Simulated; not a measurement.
input.yaml

```yaml
crystal:
  lattice:
    - [-1.5757943423, 1.5756630704, 1.1881979949]
    - [1.5756630704, -1.5757943423, 1.1881979949]
    - [2.6724275968, 2.6724275968, -1.1884384196]
  atoms:
    - { symbol: Mn, position: [4.93719e-05, 0.9999506281, 0.0], spin: 0.722 }
    - { symbol: Mn, position: [0.7499506281, 0.2500493719, 0.5], spin: -0.722 }
hamiltonian:
  xc: pbe
  pseudopotentials:
    kind: paw
    paw:
      Mn: "pseudopotentials/Mn.paw"
basis:
  ecutwfc: 420
  fft_grid_basis: typed
kpoints:
  mp_grid: { grid: [17, 17, 9], shift: [0, 0, 0] }
magnetization:
  spin_polarized: true
scf:
  occupations: { method: fermi_dirac, width: 0.05 }
  lower_state_search: "off"
output:
  stress: true
```

and its output:

```
Engine: dft, x86_64-unknown-linux-gnu
Pseudopotentials: kind: paw
Pseudopotential: Mn, paw, valence charge 15, recommended cutoff 420 eV (normal) 
Functional definition: PBE
  parameter kappa = 0.804
  parameter beta = 0.06672455060314922
  exchange = pbe_x(kappa = kappa, mu = beta*pi^2/3)
  correlation = pbe_c(beta = beta)
Crystal: 2 atoms, lattice volume = 20.014 Å³
Basis set: ecut = 420 eV, 381 PW (Γ)
Bands: 20, of which v1, the nominal top of the filled ones, is band 15 counted from 1 (14 counted from 0)
Symmetry: 2 space group operations
Space group: C2 (ITA 5), of the structure as read, at distance tolerance 2.7e-5 Å
Magnetic group: BNS 15.88 (UNI 95), of the structure as read, at distance tolerance 2.7e-5 Å
k-points: 693 of 2601 (time reversal used)
Non-local potential: Mn, projectors of the file, l = 0: 3, l = 1: 2, l = 2: 3, l = 3: 1
PAW form: soft (Blöchl's): semilocal exchange-correlation on the pseudo side does not see the compensation charge
PAW one-centre angular grid: Mn, 590 points (default); XC on 64 Gauss nodes
Initial density: superposition of atomic densities (chi_scale 0.1, normalization cell)
Starting moments: Σ|m| = 1.444 μB on 2 of 2 sites
Starting magnetic order: antiferromagnet; an inversion exchanges its spin sublattices: spin-degenerate at every k-point
Initial wavefunctions: pseudopotential atomic-orbital guess
Functional: x = pbe(κ = 0.804, μ = 0.2195149727645171), c = pbe(β = 0.06672455060314922)
SCF iter   1: F=—  HF=-7797.800766 eV  |F-HF|=—  |Δ(HF+E_count)|=         —  Δρ=6.91e-2 (↑6.91e-2 ↓6.91e-2)  dr2=2.20e0  dr2_m=1.05e-1  M=-0.000 μB ∫|m|=0.973 μB  β_m=0.30  ethr=3.10e-3  ⟨swp⟩=3.5  Hψ=100835  notcnv=0
SCF iter   2: F=—  HF=-7797.304697 eV  |F-HF|=—  |Δ(HF+E_count)|=   4.96e-1  Δρ=3.38e-2 (↑3.38e-2 ↓3.38e-2)  dr2=4.74e-1  dr2_m=4.83e-2  M=-0.000 μB ∫|m|=0.979 μB  β_m=0.30  ethr=3.10e-3  ⟨swp⟩=3.2  Hψ=56592  notcnv=0  defer=2
SCF iter   3: F=—  HF=-7797.169773 eV  |F-HF|=—  |Δ(HF+E_count)|=   1.35e-1  Δρ=1.36e-2 (↑1.36e-2 ↓1.36e-2)  dr2=1.82e-2  dr2_m=2.08e-2  M=-0.000 μB ∫|m|=0.989 μB  β_m=0.30  ethr=1.58e-3  ⟨swp⟩=2.1  Hψ=43512  notcnv=0  defer=2
SCF iter   4: F=—  HF=-7797.174981 eV  |F-HF|=—  |Δ(HF+E_count)|=   5.21e-3  Δρ=9.56e-3 (↑9.19e-3 ↓9.56e-3)  dr2=7.79e-4  dr2_m=1.57e-2  M=0.000 μB ∫|m|=0.962 μB  β_m=0.30  ethr=6.06e-5  ⟨swp⟩=3.0  Hψ=67577  notcnv=0  defer=2
SCF iter   5: F=—  HF=-7797.179876 eV  |F-HF|=—  |Δ(HF+E_count)|=   4.90e-3  Δρ=9.58e-3 (↑9.58e-3 ↓6.85e-3)  dr2=2.72e-3  dr2_m=1.21e-2  M=-0.000 μB ∫|m|=0.937 μB  β_m=0.30  ethr=2.60e-6  ⟨swp⟩=2.0  Hψ=53283  notcnv=0  defer=2
SCF iter   6: F=—  HF=-7797.181800 eV  |F-HF|=—  |Δ(HF+E_count)|=   1.92e-3  Δρ=8.22e-3 (↑6.39e-3 ↓8.22e-3)  dr2=1.41e-3  dr2_m=9.57e-3  M=0.000 μB ∫|m|=0.913 μB  β_m=0.30  ethr=2.60e-6  ⟨swp⟩=1.7  Hψ=33345  notcnv=0  defer=2
SCF iter   7: F=—  HF=-7797.183848 eV  |F-HF|=—  |Δ(HF+E_count)|=   2.05e-3  Δρ=6.56e-3 (↑6.56e-3 ↓6.55e-3)  dr2=1.48e-4  dr2_m=7.82e-3  M=-0.000 μB ∫|m|=0.889 μB  β_m=0.30  ethr=2.60e-6  ⟨swp⟩=2.3  Hψ=44725  notcnv=0  defer=2
SCF iter   8: F=—  HF=-7797.184871 eV  |F-HF|=—  |Δ(HF+E_count)|=   1.02e-3  Δρ=5.97e-3 (↑5.97e-3 ↓5.95e-3)  dr2=2.38e-6  dr2_m=6.51e-3  M=-0.000 μB ∫|m|=0.867 μB  β_m=0.30  ethr=4.94e-7  ⟨swp⟩=2.0  Hψ=47350  notcnv=0  defer=2
SCF iter   9: F=—  HF=-7797.185543 eV  |F-HF|=—  |Δ(HF+E_count)|=   6.72e-4  Δρ=5.50e-3 (↑5.50e-3 ↓5.50e-3)  dr2=1.17e-5  dr2_m=5.54e-3  M=-0.000 μB ∫|m|=0.846 μB  β_m=0.30  ethr=7.94e-9  ⟨swp⟩=3.0  Hψ=55103  notcnv=0  defer=2
SCF iter  10: F=—  HF=-7797.186139 eV  |F-HF|=—  |Δ(HF+E_count)|=   5.97e-4  Δρ=5.11e-3 (↑5.10e-3 ↓5.11e-3)  dr2=3.07e-6  dr2_m=4.78e-3  M=-0.000 μB ∫|m|=0.826 μB  β_m=0.30  ethr=7.94e-9  ⟨swp⟩=2.9  Hψ=54729  notcnv=0  defer=2
SCF iter  11: F=—  HF=-7797.186624 eV  |F-HF|=—  |Δ(HF+E_count)|=   4.85e-4  Δρ=4.78e-3 (↑4.78e-3 ↓4.78e-3)  dr2=1.85e-6  dr2_m=4.19e-3  M=-0.000 μB ∫|m|=0.806 μB  β_m=0.30  ethr=7.94e-9  ⟨swp⟩=2.9  Hψ=53677  notcnv=0  defer=2
SCF iter  12: F=—  HF=-7797.187046 eV  |F-HF|=—  |Δ(HF+E_count)|=   4.21e-4  Δρ=4.50e-3 (↑4.50e-3 ↓4.50e-3)  dr2=4.94e-7  dr2_m=3.71e-3  M=-0.000 μB ∫|m|=0.788 μB  β_m=0.30  ethr=6.15e-9  ⟨swp⟩=2.9  Hψ=55018  notcnv=0  defer=2
SCF iter  13: F=—  HF=-7797.187420 eV  |F-HF|=—  |Δ(HF+E_count)|=   3.75e-4  Δρ=4.28e-3 (↑4.28e-3 ↓4.28e-3)  dr2=1.48e-6  dr2_m=3.36e-3  M=-0.000 μB ∫|m|=0.770 μB  β_m=0.30  ethr=1.65e-9  ⟨swp⟩=3.0  Hψ=59182  notcnv=0  defer=2
SCF iter  14: F=—  HF=-7797.187761 eV  |F-HF|=—  |Δ(HF+E_count)|=   3.41e-4  Δρ=4.08e-3 (↑4.08e-3 ↓4.07e-3)  dr2=2.53e-8  dr2_m=3.05e-3  M=-0.000 μB ∫|m|=0.752 μB  β_m=0.30  ethr=3.33e-10  ⟨swp⟩=3.0  Hψ=133083  notcnv=0
SCF iter  15: F=—  HF=-7797.188075 eV  |F-HF|=—  |Δ(HF+E_count)|=   3.14e-4  Δρ=3.91e-3 (↑3.91e-3 ↓3.91e-3)  dr2=8.98e-7  dr2_m=2.80e-3  M=-0.000 μB ∫|m|=0.735 μB  β_m=0.30  ethr=8.42e-11  ⟨swp⟩=5.5  Hψ=117520  notcnv=0
Mixer restart at iter 15: flushing history
spin-set hold released at iteration 15 (site moments contracting): the magnetisation degrees of freedom join the quasi-Newton model from the next iteration; the mixer history was flushed
SCF iter  16: F=—  HF=-7797.188366 eV  |F-HF|=—  |Δ(HF+E_count)|=   2.92e-4  Δρ=3.76e-3 (↑3.76e-3 ↓3.75e-3)  dr2=9.15e-7  dr2_m=2.58e-3  M=-0.000 μB ∫|m|=0.719 μB  β_m=0.09  ethr=8.42e-11  ⟨swp⟩=4.3  Hψ=76845  notcnv=0  defer=2
SCF iter  17: F=—  HF=-7797.189294 eV  |F-HF|=—  |Δ(HF+E_count)|=   9.28e-4  Δρ=3.75e-3 (↑2.90e-3 ↓3.75e-3)  dr2=1.85e-4  dr2_m=2.03e-3  M=0.000 μB ∫|m|=0.662 μB  β_m=0.11  ethr=8.42e-11  ⟨swp⟩=4.2  Hψ=83074  notcnv=0  defer=2
SCF iter  18: F=—  HF=-7797.190644 eV  |F-HF|=—  |Δ(HF+E_count)|=   1.35e-3  Δρ=3.09e-3 (↑3.09e-3 ↓2.00e-3)  dr2=3.10e-4  dr2_m=1.18e-3  M=-0.000 μB ∫|m|=0.565 μB  β_m=0.21  ethr=8.42e-11  ⟨swp⟩=5.3  Hψ=96888  notcnv=0  defer=2
Error: SIGTERM received: cancelled by the caller after 18 completed SCF iterations
```

The calculation hadn't finished when its time ran out.

Timing: the PBE equation of state behind this (2 atoms in its input) was stopped at its time limit after 2.3 min of wall time on one thread of Intel Xeon Platinum 8259CL (Skylake/Cascade Lake). Command: `dft run input.yaml --threads 1 --pin off --max-ram 3584MiB --backend cpu --events-out ev --progress --plain --runs-dir out`. The host was shared with other jobs. The program was a development build.
